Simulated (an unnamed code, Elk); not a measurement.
# Optical response of Ni2SO (model structure)

Aim: the dielectric function of Ni2SO (model structure), and the optical constants that follow from it. The cell was made here by substitution or stacking, whether or not such a phase is known. It was built so: 1 of the 2 S atoms of the cell replaced by O in the P6_3/mmc structure of NiS. The cell is first relaxed with the unnamed code.

Program: Elk 11.2.3 (patched build). Level of theory: DFT, PBE, all-electron APW+lo, Dirac cores, scalar-relativistic bands, independent-particle optical response without local fields. Results are calculated unless marked as measured.

Report form: the programs' logs are mostly left out.

## Step 1: The starting structure

It takes space group P-6m2 (No. 187, hexagonal). The conventional cell has a = 3.163 Å, b = 3.163 Å, c = 4.931 Å, α = 90.00°, β = 90.00°, γ = 120.00°. Ni has 3 O at 2.20 Å and 3 S at 2.20 Å and 2 Ni at 2.47 Å nearest. S has 6 Ni at 2.20 Å nearest. O has 6 Ni at 2.20 Å nearest. 1 of the 2 S atoms of the cell replaced by O in the P6_3/mmc structure of NiS. Farther neighbours and most contacts between anions are not listed.

Coordinates:

```cif
data_structure
_symmetry_space_group_name_H-M 'P-6m2'
_symmetry_Int_Tables_number 187
_cell_length_a 3.1625
_cell_length_b 3.1625
_cell_length_c 4.9308
_cell_angle_alpha 90.000
_cell_angle_beta 90.000
_cell_angle_gamma 120.000
_cell_volume 42.71
loop_
_atom_site_label
_atom_site_type_symbol
_atom_site_symmetry_multiplicity
_atom_site_Wyckoff_symbol
_atom_site_fract_x
_atom_site_fract_y
_atom_site_fract_z
_atom_site_occupancy
Ni1 Ni 2 i 0.66667 0.33333 0.25000 1
S1 S 1 a 0.00000 0.00000 0.00000 1
O1 O 1 d 0.33333 0.66667 0.50000 1
```

## Step 2: Relaxation

Spectra hang on bond lengths, so the cell is first brought to its minimum.

This step: DFT, PBE, plane-wave PAW, default files, scalar-relativistic, relaxation (unnamed code).

input.yaml reads:

```yaml
crystal:
  lattice:
    - [3.16251638, 0.0, 0.0]
    - [-1.58125819, 2.73881952, 0.0]
    - [0.0, 0.0, 4.93075546]
  atoms:
    - { symbol: Ni, position: [0.0, 0.0, 0.5], spin: 1.0 }
    - { symbol: Ni, position: [0.0, 0.0, 0.0], spin: 1.0 }
    - { symbol: S, position: [0.33333333, 0.66666667, 0.25] }
    - { symbol: O, position: [0.66666667, 0.33333333, 0.75] }
magnetization:
  spin_polarized: true
kpoints:
  mp_grid: { grid: [8, 8, 5] }
scf:
  occupations: { method: fermi_dirac, width: 0.05 }
hamiltonian:
  xc: pbe
output:
  forces: true
  stress: true
relax:
  f_tol: 0.02
  max_steps: 50
  cell: {}
```

Run with:

```
> dft run input.yaml --threads 2 --pin off --max-ram 5120MiB --backend cpu --events-out ev --progress --plain --runs-dir out
```

Wall time 39 s (2 threads of Arm Neoverse V2, shared host); peak memory 0.35 GiB; 75 s of CPU time.

Step by step:

| step | energy less that of the first step (eV) | largest force component (eV/Å) | pressure (GPa) | volume (Å³) |
| --- | --- | --- | --- | --- |
| 1 | 0.0000 | 0.6540 | 8.05 | 42.71 |
| 2 | -0.0463 | 0.4205 | 4.04 | 43.49 |
| 3 | -0.0700 | 0.0913 | 0.20 | 44.28 |
| 4 | -0.0708 | 0.0185 | -0.08 | 44.32 |
| 5 | -0.0709 | 0.0015 | 0.01 | 44.29 |
| 6* | -0.0751 | 0.0017 | 0.14 | 44.29 |
| 7 | -0.0751 | 0.0083 | 0.00 | 44.32 |
| 8* | -0.0752 | 0.0084 | 0.00 | 44.32 |

Relaxation steps marked * repeat the geometry before them on a plane-wave basis chosen anew for their cell, so energy and pressure can jump there.

The run keeps the 12 symmetry operations that it works with, so distortions that break them were not tested.

| conventional cell, symmetrised | before | after | change |
| --- | --- | --- | --- |
| a (Å) | 3.163 | 3.160 | -0.1 % |
| b (Å) | 3.163 | 3.160 | -0.1 % |
| c (Å) | 4.931 | 5.124 | +3.9 % |
| volume (Å³/atom) | 10.68 | 11.08 | +3.8 % |

The atoms that moved most (Å, as changes of fractional coordinates times the final cell):

| atom | dx | dy | dz | length |
| --- | --- | --- | --- | --- |
| Ni1 | 0.000 | 0.000 | 0.029 | 0.029 |
| Ni2 | 0.000 | 0.000 | -0.029 | 0.029 |

The relaxation ends with a largest force component of 0.0084 eV/Å and a pressure of 0.00 GPa. No moment survives the cycle: this start ends non-magnetic.

## Step 3: Ground state

The self-consistent density comes first; it also tells whether there is a gap, which decides the occupations and the need for a Drude term.

This step: DFT, PBE, all-electron APW+lo, Dirac cores, scalar-relativistic bands, ground state (Elk 11.2.3 (patched build)).

elk.in reads:

```
tasks
  0
  120

xctype
  20

nempty
  14

lorbcnd
  .true.

rgkmax
  7.0

spinpol
  .true.

reducebf
  0.5

swidth
  0.0018375

maxscl
  100

epsengy
  1e-05

sppath
  './'

avec
  5.9721554095 0.0000000000 0.0000000000
  -2.9860777047 5.1720383000 0.0000000000
  0.0000000000 0.0000000000 9.6831972323

atoms
  3
  'Ni.in'
  2
  0.0000000000 0.0000000000 0.5055868600   0.000 0.000 1.000
  0.0000000000 0.0000000000 0.9944131400   0.000 0.000 1.000
  'S.in'
  1
  0.3333333333 0.6666666667 0.2500000000   0.000 0.000 0.000
  'O.in'
  1
  0.6666666667 0.3333333333 0.7500000000   0.000 0.000 0.000

ngridk
  7 7 4
```

Run with:

```
> OMP_NUM_THREADS=2 elk
```

Numbers from this step:

```
total energy           : -3516 Ha
Fermi energy           : 7.938 eV
DOS at the Fermi level : 1.847 states/eV/cell
total moment           : -5.74e-5 μB
```

There are states at the Fermi level within the smearing, so the occupations stay smeared and the carriers get a Drude term.

## Step 4: Independent particles

The spectrum is a sum over vertical transitions between filled and empty bands at the fixed density, so many empty bands are needed.

This step: DFT, PBE, all-electron APW+lo, Dirac cores, scalar-relativistic bands, independent-particle optical response without local fields (Elk 11.2.3 (patched build)).

Edit elk.in of step 3 so:

```diff
@@ -1,4 +1,10 @@
 tasks
-  0
-  120
+  121
+
+optcomp
+  1 1
+  3 3
+
+intraband
+  .true.
 
@@ -23,9 +29,7 @@
 swidth
-  0.0018375
+  0.0055124
 
-maxscl
-  100
-
-epsengy
-  1e-05
+wplot
+  400 100 0
+  0.0 1.10248
 
@@ -43,4 +47,4 @@
   2
-  0.0000000000 0.0000000000 0.5055868600   0.000 0.000 1.000
-  0.0000000000 0.0000000000 0.9944131400   0.000 0.000 1.000
+  0.0000000000 0.0000000000 0.5055868600   0.000 0.000 0.001
+  0.0000000000 0.0000000000 0.9944131400   0.000 0.000 0.001
   'S.in'
```

Run with:

```
> OMP_NUM_THREADS=2 elk
```

This step gave:

* centre of weight of the strongest loss peak in the window: 22.49 eV
* Drude plasma energy, first axis: 3.986 eV

Sum at mesh points, not converged in k. Table of Im ε by photon energy; read off at these points:

| photon energy (eV) | E ∥ x | E ∥ z |
| --- | --- | --- |
| 1.0 | 36.7 | 42.9 |
| 2.0 | 15.6 | 17.1 |
| 3.0 | 5.51 | 11.3 |
| 4.0 | 3.14 | 3.85 |
| 5.0 | 7.28 | 4.24 |
| 5.8 | 7.59 | 4.58 |
| 6.0 | 6.35 | 4.20 |
| 7.0 | 3.00 | 2.18 |
| 8.0 | 2.81 | 3.02 |
| 9.0 | 4.69 | 4.58 |
| 10.0 | 5.15 | 3.26 |
| 10.4 | 5.60 | 2.31 |
| 11.0 | 4.40 | 3.12 |
| 12.0 | 4.20 | 3.49 |
| 13.0 | 2.70 | 4.75 |
| 14.0 | 2.13 | 2.80 |
| 15.0 | 1.32 | 2.04 |
| 16.0 | 1.30 | 1.28 |
| 17.0 | 1.37 | 1.06 |
| 18.0 | 1.05 | 1.23 |
| 19.0 | 0.955 | 0.802 |
| 20.0 | 0.709 | 0.661 |
| 21.0 | 0.529 | 0.639 |
| 22.0 | 0.542 | 0.604 |
| 23.0 | 0.421 | 0.539 |
| 24.0 | 0.456 | 0.549 |
| 25.0 | 0.390 | 0.458 |
| 26.0 | 0.469 | 0.398 |
| 27.0 | 0.434 | 0.416 |
| 28.0 | 0.380 | 0.391 |
| 29.0 | 0.338 | 0.324 |

Values under 1 per cm are given as 1; sum at mesh points, not converged in k. Absorption coefficient against photon energy:

| photon energy (eV) | E ∥ x (1/cm) | E ∥ z (1/cm) |
| --- | --- | --- |
| 0.97 | 4.6e5 | 5.0e5 |
| 2.02 | 6.7e5 | 7.3e5 |
| 3.00 | 6.4e5 | 9.6e5 |
| 3.98 | 3.5e5 | 7.2e5 |
| 5.03 | 8.3e5 | 7.6e5 |
| 6.00 | 1.1e6 | 9.6e5 |
| 6.97 | 8.6e5 | 5.8e5 |
| 8.03 | 6.9e5 | 7.1e5 |
| 9.00 | 1.1e6 | 1.1e6 |
| 9.97 | 1.5e6 | 1.3e6 |
| 11.03 | 1.8e6 | 1.2e6 |
| 12.00 | 1.9e6 | 1.2e6 |
| 12.97 | 1.8e6 | 1.9e6 |
| 14.03 | 1.9e6 | 2.1e6 |
| 15.00 | 1.8e6 | 2.0e6 |
| 15.97 | 1.5e6 | 1.9e6 |
| 17.02 | 1.8e6 | 1.6e6 |
| 18.00 | 1.4e6 | 1.7e6 |
| 18.98 | 1.7e6 | 1.5e6 |
| 20.02 | 1.4e6 | 1.2e6 |
| 21.00 | 1.1e6 | 1.1e6 |
| 21.98 | 1.1e6 | 1.0e6 |
| 23.02 | 8.5e5 | 9.4e5 |
| 24.00 | 8.0e5 | 9.7e5 |
| 24.98 | 7.1e5 | 8.9e5 |
| 26.02 | 8.3e5 | 7.2e5 |
| 27.00 | 7.6e5 | 7.7e5 |
| 27.98 | 6.9e5 | 8.1e5 |
| 29.02 | 6.9e5 | 6.3e5 |

The loss function −Im 1/ε at q → 0 has structure finer than the step of the table below, so its rows give means over 1 eV, whole bins alone (the curve runs from 0.3 to 29.9 eV). Peaks (eV: height): E ∥ x 18.1: 0.943, 20.9: 1.96, 22.7: 2.14, 24.5: 1.73, 28.8: 1.21; E ∥ z 6.8: 0.458, 10.3: 0.416, 20.6: 1.81, 22.7: 1.66, 23.7: 1.68, 24.4: 1.72, 27.7: 1.38.

Sum at mesh points, not converged in k. Table of loss function −Im 1/ε at q → 0 by energy loss; means over each step:

| energy loss (eV) | E ∥ x | E ∥ z |
| --- | --- | --- |
| 1 | 0.0247 | 0.0180 |
| 2 | 0.0603 | 0.0446 |
| 3 | 0.170 | 0.0688 |
| 4 | 0.208 | 0.187 |
| 5 | 0.139 | 0.231 |
| 6 | 0.162 | 0.255 |
| 7 | 0.314 | 0.374 |
| 8 | 0.234 | 0.216 |
| 9 | 0.170 | 0.190 |
| 10 | 0.182 | 0.328 |
| 11 | 0.243 | 0.310 |
| 12 | 0.255 | 0.239 |
| 13 | 0.322 | 0.230 |
| 14 | 0.318 | 0.290 |
| 15 | 0.492 | 0.356 |
| 16 | 0.700 | 0.509 |
| 17 | 0.674 | 0.777 |
| 18 | 0.850 | 0.823 |
| 19 | 0.829 | 1.09 |
| 20 | 1.28 | 1.53 |
| 21 | 1.74 | 1.62 |
| 22 | 1.80 | 1.51 |
| 23 | 1.93 | 1.49 |
| 24 | 1.45 | 1.55 |
| 25 | 1.35 | 1.50 |
| 26 | 1.10 | 1.17 |
| 27 | 0.985 | 1.08 |
| 28 | 0.963 | 1.22 |
| 29 | 1.02 | 0.899 |

The reflectivity at normal incidence has structure finer than the step of the table below, so its rows give means over 1 eV, whole bins alone (the curve runs from 0.3 to 29.9 eV). Peaks (eV: height): E ∥ x 5.9: 37.0, 11.1: 33.3, 12.2: 35.8, 14.9: 42.7, 17.0: 32.7, 18.8: 31.3; E ∥ z 9.4: 33.9, 15.7: 41.9.

Sum at mesh points, not converged in k. Table of reflectivity at normal incidence by photon energy; means over each step:

| photon energy (eV) | E ∥ x (%) | E ∥ z (%) |
| --- | --- | --- |
| 1 | 70.2 | 73.3 |
| 2 | 58.7 | 64.2 |
| 3 | 44.9 | 60.3 |
| 4 | 19.2 | 43.5 |
| 5 | 28.0 | 30.2 |
| 6 | 33.5 | 31.0 |
| 7 | 21.8 | 15.7 |
| 8 | 15.5 | 16.1 |
| 9 | 22.1 | 25.9 |
| 10 | 27.6 | 24.0 |
| 11 | 30.4 | 18.3 |
| 12 | 30.3 | 20.5 |
| 13 | 30.4 | 31.0 |
| 14 | 37.1 | 36.3 |
| 15 | 37.2 | 38.3 |
| 16 | 23.8 | 38.3 |
| 17 | 28.0 | 29.9 |
| 18 | 20.4 | 27.2 |
| 19 | 28.6 | 27.6 |
| 20 | 26.6 | 21.6 |
| 21 | 20.5 | 15.2 |
| 22 | 15.8 | 12.4 |
| 23 | 12.4 | 10.5 |
| 24 | 7.97 | 10.4 |
| 25 | 6.60 | 8.12 |
| 26 | 5.04 | 5.49 |
| 27 | 4.26 | 5.14 |
| 28 | 4.17 | 5.88 |
| 29 | 4.52 | 3.67 |

At chosen wavelengths:

| wavelength (nm) | n x | k x | R (%) x | 1/α x | n z | k z | R (%) z | 1/α z |
| --- | --- | --- | --- | --- | --- | --- | --- | --- |
| 1064 | 3.61 | 4.979 | 68.7 | 17 nm | 4.64 | 5.222 | 68.6 | 16 nm |
| 800 | 2.21 | 3.707 | 63.2 | 17 nm | 2.64 | 4.939 | 71.9 | 13 nm |
| 532 | 1.71 | 3.147 | 60.3 | 13 nm | 2.10 | 3.495 | 61.5 | 12 nm |
| 405 | 1.25 | 2.052 | 46.1 | 16 nm | 1.64 | 3.187 | 61.7 | 10 nm |
| 365 | 1.17 | 1.446 | 31.2 | 20 nm | 1.25 | 2.781 | 61.0 | 10 nm |
| 308 | 1.85 | 0.855 | 16.4 | 29 nm | 1.11 | 1.733 | 40.5 | 14 nm |
| 248 | 2.29 | 1.588 | 31.4 | 12 nm | 1.41 | 1.503 | 30.1 | 13 nm |

A polished face would reflect 60 % of daylight and look light grey (CIE x = 0.316, y = 0.341 under D65).

## Step 5: Summary of results

| Property | Result |
| --- | --- |
| Drude plasma energy, first axis | 3.99 eV |
| centre of weight of the strongest loss peak in the window, first axis | 22.5 eV |

In words: At this level (PBE, independent particles) Ni2SO is a metal with a Drude plasma energy of 4.0 eV along x and 3.4 eV along z. The mesh is too coarse to trust the carriers' weight, the reflectivity or the colour to better than tens of per cent. The cell grew by 3.8 % in volume. Along x the bare Drude plasma energy is 4.0 eV; Re ε first rises through zero at 3.52 eV. Im ε is 3.1 there, so the loss peak at that energy is weak. A polished face would reflect 60 % of daylight and look light grey (CIE x = 0.316, y = 0.341 under D65). The carriers' damping of 0.15 eV is typed, not computed; at 0.8 eV the carriers give 11 % of Im ε along the first axis; the rest comes from the sum over bands, which at low energy also holds close bands and the noise of the mesh. The magnetic state comes from one start and need not be the lowest. The sum runs over mesh points 0.33 Å⁻¹ apart with no interpolation, so peaks are partly noise of the mesh, and the Drude plasma energy, a sum over the Fermi surface, isn't converged. Besides steps told in other documents, this task had 1 step that ran out of time and 1 run with a known fault of program or setting; those not told in a step above aren't shown.

[Machine, clock and banner lines and Python warnings are left out of the logs.]

[Logs are printed without paths, hosts, clocks, repeated set-up lines and the standing remarks that a program may print on its own settings, such as how far it seeks lower states.]

[Hosts, paths, dates, database ids (printed as entryN), source tags and the programs' standing remarks are cut or masked in the printed files.]
